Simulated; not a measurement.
The calculation used DFT PBE, scalar-relativistic, plane waves, PAW. Several structures of Ta₃Ti were relaxed, and the powder pattern of one of them was computed from 10° to 70° in 2θ (λ = 1.5406 Å; lines under 1 % are left out).

Cu Kα1 powder pattern (kinematic, no thermal factors).
2θ (°) (relative intensity): 23.32 (12), 27.00 (6), 38.55 (100), 45.54 (7), 47.69 (2), 55.66 (18), 61.16 (3), 62.92 (3), 69.74 (36)

Question: Which structure gives it?
A.

```
Ti Ta
1.0
     5.79042    0.00000    0.00000
    -2.89521    5.01465    0.00000
     0.00000    0.00000    5.04203
Ti Ta
2 6
Direct
  0.33333 0.66667 0.25000
  0.66667 0.33333 0.75000
  0.83369 0.66739 0.25000
  0.16631 0.83369 0.75000
  0.33261 0.16631 0.25000
  0.16631 0.33261 0.75000
  0.83369 0.16631 0.25000
  0.66739 0.83369 0.75000
```

B.

```
Ti Ta
1.0
     0.00000    3.30021    3.30021
     3.30021    0.00000    3.30021
     3.30021    3.30021    0.00000
Ti Ta
1 3
Direct
  0.00000 0.00000 0.00000
  0.50000 0.50000 0.50000
  0.25000 0.25000 0.25000
  0.75000 0.75000 0.75000
```

C.

```
Ti Ta
1.0
     4.19054    0.00000    0.00000
     0.00000    4.19054    0.00000
     0.00000    0.00000    4.19054
Ti Ta
1 3
Cartesian
  0.0000 0.0000 0.0000
  2.0953 0.0000 2.0953
  0.0000 2.0953 2.0953
  2.0953 2.0953 0.0000
```

Answer: B. Its strongest line, at 2θ = 38.55°, has d = λ/(2 sin θ) = 2.334 Å and is the (2 2 0) reflection of the conventional Fm-3m cell with a = 6.600 Å. The others have their strongest lines at 40.1° (A); 37.1° (C).

The cells needn't be stable.
